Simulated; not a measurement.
All numbers below come from DFT PBE, scalar-relativistic, plane waves, PAW. All cells share a 420 eV cutoff and Γ-centred k meshes spaced about 0.3 Å⁻¹ or finer (0.25 for metals, 2π included). No spin polarisation in the final relaxations.

These are static total energies at zero pressure. All come from trial cells, and lower structures may exist.

Question: Order these relaxed structures of B₃N by energy, lowest first, with the energy over the lowest of them.
1.

```cif
data_structure
_symmetry_space_group_name_H-M 'P-3m1'
_symmetry_Int_Tables_number 164
_cell_length_a 4.2221
_cell_length_b 4.2221
_cell_length_c 4.6215
_cell_angle_alpha 90.000
_cell_angle_beta 90.000
_cell_angle_gamma 120.000
_cell_volume 71.35
loop_
_atom_site_label
_atom_site_type_symbol
_atom_site_symmetry_multiplicity
_atom_site_Wyckoff_symbol
_atom_site_fract_x
_atom_site_fract_y
_atom_site_fract_z
_atom_site_occupancy
B1 B 6 i 0.13942 0.27884 0.15699 1
N1 N 2 d 0.33333 0.66667 0.24136 1
```

2.

```cif
data_structure
_symmetry_space_group_name_H-M 'R3m:H'
_symmetry_Int_Tables_number 160
_cell_length_a 2.5505
_cell_length_b 2.5505
_cell_length_c 14.5257
_cell_angle_alpha 90.000
_cell_angle_beta 90.000
_cell_angle_gamma 120.000
_cell_volume 81.83
loop_
_atom_site_label
_atom_site_type_symbol
_atom_site_symmetry_multiplicity
_atom_site_Wyckoff_symbol
_atom_site_fract_x
_atom_site_fract_y
_atom_site_fract_z
_atom_site_occupancy
B1 B 3 a 0.00000 0.00000 0.01984 1
B2 B 3 a 0.33333 0.66667 0.28035 1
B3 B 3 a 0.33333 0.66667 0.16162 1
N1 N 3 a 0.00000 0.00000 0.12152 1
```

3.

```cif
data_structure
_symmetry_space_group_name_H-M 'P-4m2'
_symmetry_Int_Tables_number 115
_cell_length_a 2.4627
_cell_length_b 2.4627
_cell_length_c 4.4461
_cell_angle_alpha 90.000
_cell_angle_beta 90.000
_cell_angle_gamma 90.000
_cell_volume 26.97
loop_
_atom_site_label
_atom_site_type_symbol
_atom_site_symmetry_multiplicity
_atom_site_Wyckoff_symbol
_atom_site_fract_x
_atom_site_fract_y
_atom_site_fract_z
_atom_site_occupancy
B1 B 2 g 0.50000 0.00000 0.70394 1
B2 B 1 a 0.00000 0.00000 0.00000 1
N1 N 1 c 0.50000 0.50000 0.50000 1
```

Answer: 3 (0 meV/atom), 2 (143 meV/atom), 1 (317 meV/atom). Forms: 3 P-4m2; 2 R3m; 1 P-3m1. Counting B atoms around N (those within 1.25 times the shortest such distance or 1.15 times the sum of covalent radii, 1.27 where that leaves under three): cell 3 has N 4; cell 2 has N 4; cell 1 has N 3. Cell 3 holds B–B nets (shortest 1.80 Å); cell 2 holds B–B nets (shortest 1.72 Å); cell 1 holds B–B units of three or more atoms (shortest 1.77 Å).

No dispersion correction is applied, so the spacing and binding between layers, chains or molecules are poorly described (P-3m1), and this can change margins and order among such cells. The P-4m2 cell has imaginary phonons, to 290i cm⁻¹ on its k mesh, which in a cell without a gap can be an artefact. Without a clear test, and held by symmetry: R3m and P-3m1.

Some candidate types were left out of the draw beforehand, so a known form may be missing.

Cost: 6 of the runs behind this (PBE cell relaxation; inputs of 4 to 8 atoms) took 14 s to 2.2 min of wall time each (median 30 s), on one thread of Arm Neoverse V1. Launch command: `dft run input.yaml --threads 1 --pin off --max-ram 2560MiB --backend cpu --events-out ev --progress --plain --runs-dir out`. The hosts were shared, so the times are rough. The program was a development build.
